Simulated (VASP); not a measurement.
# CuI2 (P-3m1) in VASP: single point with HSE06

Aim: the single point of CuI2 with HSE06.

All numbers are computed with VASP 6.6.1; they aren't measurements. Logs are shortened: lines on timing, memory, paths and dates and some standing lists are left out, and cuts for length are marked.

## 1. Starting point

The structure is trigonal, space group P-3m1 (No. 164). The conventional cell has a = 4.087 Å, b = 4.087 Å, c = 6.752 Å, α = 90.00°, β = 90.00°, γ = 120.00°. Cu (site symmetry -3m) is surrounded by 6 I at 2.87 Å. Around I (site symmetry 3m) lie 3 Cu at 2.87 Å.

The cell was built by a generator and needn't be a form met in nature.

## 2. Single point, HSE06

Input file POSCAR:

```
CuI2
1.0
    4.0870190000      0.0000000000      0.0000000000
   -2.0435100000      3.5394630000      0.0000000000
    0.0000000000      0.0000000000      6.7518420000
Cu I
1 2
Direct
    0.0000000000      0.0000000000      0.0000000000
    0.3333000000      0.6667000000      0.7576300000
    0.6667000000      0.3333000000      0.2423700000
```

Input file INCAR.step1:

```
SYSTEM = CuI2
PREC = Accurate
ENCUT = 520
EDIFF = 1E-5
ISMEAR = -1
SIGMA = 0.0284
LREAL = .False.
LASPH = .True.
NELM = 100
ALGO = Normal
ISIF = 2
LWAVE = .True.
LCHARG = .False.
GGA = PE
NBANDS = 20
```

Input file INCAR.step2:

```
SYSTEM = CuI2
PREC = Accurate
ENCUT = 520
EDIFF = 1E-6
ISMEAR = -1
SIGMA = 0.0284
LREAL = .False.
LASPH = .True.
NELM = 100
ALGO = Normal
ISIF = 2
LWAVE = .False.
LCHARG = .False.
GGA = PE
LHFCALC = .True.
HFSCREEN = 0.2079
PRECFOCK = Normal
ISTART = 1
NBANDS = 20
```

Input file KPOINTS:

```
Automatic mesh
0
Gamma
  3 3 2
  0 0 0
```

Potentials or basis: VASP PAW PBE potentials, release 64 (Cu, I).

Started as:

```bash
> cat potpaw_PBE.64/Cu/POTCAR potpaw_PBE.64/I/POTCAR > POTCAR
> cp INCAR.step1 INCAR
> mpirun -np 1 vasp_std > vasp.out
> cp INCAR.step2 INCAR
> mpirun -np 1 vasp_std > vasp.out
```

OUTCAR:

```text
SYSTEM = CuI2
   PREC = Accurate
   ENCUT = 520
   EDIFF = 1E-6
   ISMEAR = -1
   LREAL = .False.
   LASPH = .True.
   NELM = 100
   ISIF = 2
   GGA = PE
   LHFCALC = .True.
   HFSCREEN = 0.2079
   PRECFOCK = Normal
   ISTART = 1

 ion  position               nearest neighbor table
   1  0.000  0.000  0.000-   2 2.87   3 2.87   3 2.87   2 2.87   3 2.87   2 2.87
   2  0.333  0.667  0.758-   1 2.87   1 2.87   1 2.87
   3  0.667  0.333  0.242-   1 2.87   1 2.87   1 2.87

  LATTYP: Found a hexagonal cell.
 ALAT       =     4.0870190000
 C/A-ratio  =     1.6520211920

  Lattice vectors:

 A1 = (   4.0870190000,   0.0000000000,   0.0000000000)
 A2 = (  -2.0435100000,   3.5394630000,   0.0000000000)
 A3 = (   0.0000000000,   0.0000000000,   6.7518420000)

Analysis of symmetry for initial positions (statically):
=====================================================================
 Subroutine PRICEL returns:
 Original cell was already a primitive cell.

 Routine SETGRP: Setting up the symmetry group for a
 hexagonal supercell.

 Subroutine GETGRP returns: Found  4 space group operations
 (whereof  4 operations were pure point group operations)
 out of a pool of 24 trial point group operations.

The static configuration has the point symmetry C_2h.

Analysis of symmetry for dynamics (positions and initial velocities):
=====================================================================
 Subroutine PRICEL returns:
 Original cell was already a primitive cell.

 Routine SETGRP: Setting up the symmetry group for a
 hexagonal supercell.

 Subroutine GETGRP returns: Found  4 space group operations
 (whereof  4 operations were pure point group operations)
 out of a pool of 24 trial point group operations.

The dynamic configuration has the point symmetry C_2h.

 Subroutine INISYM returns: Found  4 space group operations
 (whereof  4 operations are pure point group operations),
 and found     1 'primitive' translations

----------------------------------------------------------------------------------------

                                     Primitive cell

  volume of cell :      97.6712

  direct lattice vectors                    reciprocal lattice vectors
     4.087019000  0.000000000  0.000000000     0.244677111  0.141264402  0.000000000
    -2.043510000  3.539463000  0.000000000     0.000000000  0.282528734  0.000000000
     0.000000000  0.000000000  6.751842000     0.000000000  0.000000000  0.148107731

[... 74 lines left out ...]
   ISIF   =      2    stress and relaxation
   ISYM   =      3    0-nonsym 1-usesym 2-fastsym
   POTIM  = 0.5000    time-step for ionic-motion
   TEBEG  =    0.0;   TEEND  =   0.0 temperature during run
   PSTRESS=    0.0 pullay stress
   NELECT =      25.0000    total number of electrons
   NUPDOWN=      -1.0000    fix difference up-down
   EMIN   =  10.00;   EMAX   =-10.00  energy-range for DOS
   EFERMI =   0.00;   METHOD = LEGACY
   ISMEAR =    -1;   SIGMA  =   0.03  broadening in eV -4-tet -1-fermi 0-gaus
   EFERMI_NEDOS =   21; number of points for ismear=-14 and -15
   IALGO  =     38    algorithm
   IMIX   =      1    mixing-type and parameters
     AMIX     =   0.40;   BMIX     =  1.00
     AMIX_MAG =   1.60;   BMIX_MAG =  1.00
  volume/ion in A,a.u.               =      32.56       219.71
  Fermi-wavevector in a.u.,A,eV,Ry     =   1.039440  1.964257 14.700216  1.080435
  Thomas-Fermi vector in A             =   2.173970
   LORBIT       =      0    0 simple, 1 ext, 2 COOP (PROOUT), +10 PAW based schemes
   GGA     = PE    functional components
   LHFCALC =     T    Hartree Fock is set to
   PRECFOCK=normal    Normal, Fast or Accurate (Low or Medium for compatibility)
   ENCUT4O =  -1.0   cutoff for four orbital integrals eV
   NKREDX  =     1    reduce k-point grid by
   NKREDY  =     1    reduce k-point grid by
   NKREDZ  =     1    reduce k-point grid by
   AEXX    =    0.2500 exact exchange contribution
   HFSCREEN=    0.2079 screening length (either q_TF or 0.3 A-1)
   HFSCREENC=   0.2079 screening length for correlation (either q_TF or 0.3 A-1)
   ENCUTFOCK=  -1.0 apply spherical cutoff to Coloumb kernel
   IVDW    =     0    specifies the selected vdW correction
   LEPSILON=     F    determine dielectric tensor
   LRPA    =     F    only Hartree local field effects (RPA)
 non-spin polarized calculation
  energy-cutoff  :      520.00
  volume of cell :       97.67
 maximum number of plane-waves:      2647
 NGX is ok and might be reduce to    30
  NGX = 24; NGY = 24; NGZ = 40

 number of electron      25.0000003 magnetization

 Free energy of the ion-electron system (eV)
  ---------------------------------------------------
  ext. energy  EPLUGINS =         0.00000000
  ---------------------------------------------------
  free energy    TOTEN  =        -7.73364238 eV

  energy without entropy =       -7.72470527  energy(sigma->0) =       -7.72917383

 E-fermi :   2.7162     XC(G=0):  -7.2444

 val. band max:        2.4538111546   @ k =   0.3333   0.0000   0.5000
 cond. band min:       2.7620369188   @ k =  -0.3333   0.3333   0.0000
 fundamental gap:      0.3082257642
 Fermi energy:         2.7162250097

 k-point     1 :       0.0000    0.0000    0.0000
  band No.  band energies     occupation
      1     -11.2883      2.00000
      2     -10.4354      2.00000
      3      -2.0690      2.00000
      4      -0.6553      2.00000
      5      -0.6553      2.00000
      6      -0.1166      2.00000
[... 173 lines left out ...]
     19      12.8092      0.00000
     20      12.8417      0.00000

------------------------ aborting loop because EDIFF is reached ----------------------------------------

  FORCE on cell =-STRESS in cart. coord.  units (eV):
  Direction    XX          YY          ZZ          XY          YZ          ZX
  --------------------------------------------------------------------------------------
  -------------------------------------------------------------------------------------
  Total       -1.9260636     -1.9207142     -1.2596284      0.0046336     -0.0010782      0.0018676
  in kB      -31.5947476    -31.5069988    -20.6626826      0.0760083     -0.0176870      0.0306350
  external PRESSURE =     -27.9214763 kB  Pullay stress =       0.0000000 kB

 VOLUME and BASIS-vectors are now :
 -----------------------------------------------------------------------------
  energy-cutoff  :      520.00
  volume of cell :       97.67
      direct lattice vectors                 reciprocal lattice vectors
     4.087019000  0.000000000  0.000000000     0.244677111  0.141264402  0.000000000
    -2.043510000  3.539463000  0.000000000     0.000000000  0.282528734  0.000000000
     0.000000000  0.000000000  6.751842000     0.000000000  0.000000000  0.148107731

 POSITION                                       TOTAL-FORCE (eV/Angst)
 -----------------------------------------------------------------------------------
      0.00000      0.00000      0.00000        -0.000000      0.000000      0.000000
     -0.00020      2.35976      5.11540        -0.000406      0.000234      0.447918
      2.04371      1.17970      1.63644         0.000406     -0.000234     -0.447918
 -----------------------------------------------------------------------------------
    total drift:                               -0.000001     -0.000001      0.000001

  FREE ENERGIE OF THE ION-ELECTRON SYSTEM (eV)
  ---------------------------------------------------
  free  energy   TOTEN  =        -7.7336423847 eV

  energy  without entropy=       -7.7247052663  energy(sigma->0) =       -7.72917383
```

OSZICAR.step1:

```text
N       E                     dE             d eps       ncg     rms          rms(c)
DAV:   1     0.166672727336E+03    0.16667E+03   -0.99767E+03   320   0.116E+03
DAV:   2     0.876012985032E+01   -0.15791E+03   -0.15049E+03   336   0.249E+02
DAV:   3    -0.695202331275E+01   -0.15712E+02   -0.15358E+02   412   0.869E+01
DAV:   4    -0.770510899520E+01   -0.75309E+00   -0.74815E+00   408   0.171E+01
DAV:   5    -0.773231502874E+01   -0.27206E-01   -0.27199E-01   464   0.353E+00    0.904E+00
DAV:   6    -0.839651057693E+01   -0.66420E+00   -0.17888E+01   364   0.101E+02    0.844E+00
DAV:   7    -0.674968083875E+01    0.16468E+01   -0.44496E+00   420   0.530E+01    0.300E+00
DAV:   8    -0.678123408407E+01   -0.31553E-01   -0.87457E-01   488   0.247E+01    0.195E+00
DAV:   9    -0.674012830556E+01    0.41106E-01   -0.33049E-01   436   0.166E+01    0.982E-01
DAV:  10    -0.673942478229E+01    0.70352E-03   -0.30370E-02   484   0.382E+00    0.578E-01
DAV:  11    -0.673964670754E+01   -0.22193E-03   -0.24734E-03   460   0.323E-01    0.561E-01
DAV:  12    -0.673968571910E+01   -0.39012E-04   -0.71128E-04   492   0.488E-01    0.107E-01
DAV:  13    -0.673954817903E+01    0.13754E-03   -0.23711E-04   388   0.543E-01    0.648E-02
DAV:  14    -0.673954169410E+01    0.64849E-05   -0.37834E-05   360   0.403E-02
   1 F= -.67395417E+01 E0= -.67341036E+01  d E =-.108762E-01
```

It took 6.7 min on 1 thread of Intel Xeon Platinum 8375C at 2.90GHz (Ice Lake), shared host; peak memory 0.32 GiB.

What came out:

| Quantity | Value |
| --- | --- |
| Free energy | -7.7336 eV |
| Pressure | -2.8 GPa |
| Largest force | 0.448 eV/Å |
| Band gap on the k mesh | none (metal or under the smearing width) |

Forces on the atoms (eV/Å):
```
Cu   0.000  0.000  0.000
I    0.000  0.000  0.448
I    0.000  0.000 -0.448
```

Stress tensor (GPa, compression positive):
```
-3.16  0.01  0.00
 0.01 -3.15  0.00
 0.00  0.00 -2.07
```

Levels at points of the mesh, in eV from the Fermi level:
| k point | band 8 | band 9 | band 10 | band 11 | band 12 | band 13 | band 14 | band 15 | band 16 | band 17 |
| --- | --- | --- | --- | --- | --- | --- | --- | --- | --- | --- |
| (0.00, 0.00, 0.00) | -2.66 | -0.57 | -0.55 | -0.55 | 0.11 | 0.11 | 4.10 | 5.46 | 7.62 | 7.63 |
| (0.00, 0.00, 0.50) | -2.43 | -2.29 | -0.69 | -0.69 | 0.25 | 0.25 | 5.33 | 5.61 | 7.40 | 7.40 |

Caveat: the k mesh is coarse (spacing up to 0.59 Å⁻¹), so the values aren't converged, least of all with exact exchange; the PAW data sets were made with another functional, which shifts forces and pressure a little; this functional lacks dispersion, which binds the layers, so the pressure and a relaxed spacing across them are unreliable; an odd number of electrons without spin polarisation forces a metal; a magnetic or distorted state may lie lower; the run has no spin polarisation. Spin-orbit coupling is left out, which matters for the levels of I.
